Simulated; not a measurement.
A relaxed cell of Ga2O3 is given with its symmetry left out. The cell was found from a structure generator's guess, not taken from experiment.

Computed with DFT PBE, scalar-relativistic, plane waves, PAW. Cutoff 420 eV, Γ-centred mesh, Gaussian smearing, no spin polarisation.

```yaml
crystal:
  lattice:
    - [1.59328, 0.91988, 6.04562]
    - [-1.59328, 0.91988, 6.04562]
    - [0.00000, -1.83976, 6.04562]
  atoms:
    - { symbol: Ga, position: [0.78217, 0.78217, 0.78217] }
    - { symbol: Ga, position: [0.28222, 0.28222, 0.28222] }
    - { symbol: O, position: [0.61810, 0.61810, 0.61810] }
    - { symbol: O, position: [0.39648, 0.39648, 0.39648] }
    - { symbol: O, position: [0.17085, 0.17085, 0.17085] }
```

Formation energies are uncorrected and refer to the elements' standard structures at the same level (O₂ as a molecule).

(1) Find its symmetry and describe it.

(2) What is its formation energy per atom?

(3) Is it a metal?

## Answers

(1) R3m (No. 160). Conventional cell: a = 3.187 Å, c = 18.137 Å. Ga on its first site has 6 O at 2.07–2.10 Å; Ga on its second site is surrounded by 3 O at 1.84 Å and 2 O at 2.02–2.07 Å; around O on its first site lie 3 Ga at 1.84 Å; O on its second site is surrounded by 4 Ga at 2.07 Å; 1 more site not described.

(2) −1.744 eV/atom. It lies below the elements, which doesn't yet make it stable against other compounds or structures.

(3) No, the gap on the 12×12×12 mesh is 1.73 eV.

The last run used a 12×12×12 mesh for its 5-atom cell and Gaussian smearing of 0.02 eV. Kohn–Sham gaps at this level usually fall short of measured ones. A structure relaxed within its symmetry needn't be a true minimum.

Wall-clock times with 5 atoms in the input, where recorded: PBE single point, 2.4 s; PBE cell relaxation, 35 s. They ran on one thread of Intel Xeon 6975P-C (Granite Rapids). Launch command: `dft run input.yaml --threads 1 --pin off --max-ram 3072MiB --backend cpu --events-out ev --progress --plain --runs-dir out`. The times give a sense of scale, and aren't a controlled comparison. The hosts were shared with other jobs. The program was a development build.
